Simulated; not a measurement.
Consider a crystal of Si2Sn3 in space group R-3m (No. 166), with Si on 6c; Sn on 6c and 3a. The guess for Si2Sn3 was proposed by analogy with related compounds.

Level of theory: DFT PBE, scalar-relativistic, plane waves, PAW. Cutoff 420 eV, Γ-centred mesh, Gaussian smearing, no spin polarisation.

The zero of energy is the elements' standard structures at the same level; no fitted shifts are applied. The references include grey tin.

Q: Predict the relaxed structure.

A:

Space group R-3m:H (No. 166). a = 4.066 Å, b = 4.066 Å, c = 25.450 Å, α = 90.00°, β = 90.00°, γ = 120.00°
```csv
atom,site,symmetry,x,y,z
Si,6c,3m,0.6667,0.3333,0.7329
Sn,6c,3m,0.0000,0.0000,0.7882
Sn,3a,-3m,0.0000,0.0000,0.0000
```

It has the tetradymite type. Si is surrounded by 6 Sn at 2.74–2.89 Å; around Sn on a site of symmetry 3m lie 3 Si at 2.74 Å; Sn on a site of symmetry -3m has 6 Si at 2.89 Å. Another local minimum with the same sites may exist.

Q: Where does its energy lie, and is it a metal?

A: The formation energy is +0.26 eV/atom. The gap on the 12×12×12 mesh of the 5-atom cell is 0 eV (a metal). It can't be a ground state, since the elements alone are lower.

The last run used Gaussian smearing of 0.10 eV. Symmetry constrained the relaxation, so the result can be a saddle point. Another cell of the same search, in R-3m, lies 102 meV/atom lower, so this cell isn't the stable form at this level.

Run times: 3 of the runs behind this (PBE cell relaxation; inputs of 5 to 10 atoms) took 12 s to 2.4 min of wall time each, on 1 to 4 threads of Arm Neoverse V2 or Intel Xeon Platinum 8488C (Sapphire Rapids). Launch command of the longest: `dft run input.yaml --threads 1 --pin off --max-ram 2560MiB --backend cpu --events-out ev --progress --plain --runs-dir out`. The hosts were shared with other jobs. The program was a development build.
